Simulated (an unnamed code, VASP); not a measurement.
## Na2HF in VASP and in the unnamed code

The input INCAR:

```
SYSTEM = Na2HF
ALGO = Normal
EDIFF = 1E-6
ENCUT = 520
GGA = PE
ISIF = 2
ISMEAR = 0
LASPH = .True.
LCHARG = .True.
LELF = .True.
LREAL = .False.
LVHAR = .True.
LWAVE = .False.
NBANDS = 32
NELM = 60
PREC = Accurate
SIGMA = 0.1
```

The input KPOINTS:

```
k-points
0
Gamma
  4 4 4
  0 0 0
```

POSCAR

```
Na2HF
1.0
    3.2934277718      0.0000000000      0.0000000000
    0.0000000001      5.7043842319      0.0000000000
    0.0000000000      0.0000000000      5.7808303234
Na H F
4 2 2
Direct
    0.5000000000      0.1666666667      0.2538019910
    1.0000000000      0.6666666667      0.2538019910
    0.5000000000      0.1666666667      0.7461980090
    1.0000000000      0.6666666667      0.7461980090
    0.5000000000      0.5000000000      0.0000000000
    1.0000000000      0.0000000000      0.0000000000
    1.0000000000      0.3333333333      0.5000000000
    0.5000000000      0.8333333333      0.5000000000
```

Input for the unnamed code:

```yaml
crystal:
  lattice:
    - [3.2934277718, 0.0, 0.0]
    - [1.0e-10, 5.7043842319, 0.0]
    - [0.0, 0.0, 5.7808303234]
  atoms:
    - { symbol: Na, position: [0.5, 0.1666666667, 0.253801991] }
    - { symbol: Na, position: [1.0, 0.6666666667, 0.253801991] }
    - { symbol: Na, position: [0.5, 0.1666666667, 0.746198009] }
    - { symbol: Na, position: [1.0, 0.6666666667, 0.746198009] }
    - { symbol: H, position: [0.5, 0.5, 0.0] }
    - { symbol: H, position: [1.0, 0.0, 0.0] }
    - { symbol: F, position: [1.0, 0.3333333333, 0.5] }
    - { symbol: F, position: [0.5, 0.8333333333, 0.5] }
basis:
  ecutwfc: 420
kpoints:
  mp_grid: { grid: [4, 4, 4] }
hamiltonian:
  xc: pbe
scf:
  occupations: { method: gaussian, width: 0.1 }
  lower_state_search: "off"
output:
  forces: true
  stress: true
  eigenvalues: true
```

Alike in both runs: task single point; functional PBE; k mesh 4 × 4 × 4; occupations gaussian, width 0.1 eV; no spin polarisation.

|  | VASP | unnamed code |
| --- | --- | --- |
| version | VASP 6.6.1 | unnamed code |
| potentials or method | VASP PAW PBE potentials, release 64 (Na_pv, H, F) | scalar-relativistic, plane waves, PAW |
| plane-wave cutoff (eV) | 520 | 420 |
| valence electrons in the cell | 44 | 52 |

The unnamed code gave:

```
gap on the k mesh at the Fermi level (eV) : 3.26
least direct gap on the mesh (eV)         : 3.57
pressure (GPa)                            : 0.0
```

**Question.** Which values does VASP return?

**Answer.** gap on the k mesh at the Fermi level (eV): 3.26; least direct gap on the mesh (eV): 3.56; pressure (GPa): -0.1.

With one functional, cell and mesh, what is left measures potentials, basis and numerics. The two sets of potentials don't hold the same shells in valence.

Caveats: the k mesh is coarse (spacing up to 0.48 Å⁻¹), so the values aren't converged. A k mesh can miss the band edges.

How long it took:

|  | VASP | unnamed code |
| --- | --- | --- |
| wall time | not given | 5 s |
| run on | 1 core | 1 thread |
| processor | Intel Xeon 6975P-C (Granite Rapids) | Arm Neoverse V2 |
| launch command | `mpirun -np 1 vasp_std > vasp.out` | `dft run input.yaml --threads 1 --pin off --max-ram 2048MiB --backend cpu --events-out ev --progress --plain --runs-dir out` |

Each time is that of a single run on a shared host, so it is rough. A time includes anything else that the run computed. The unnamed code was a development build.
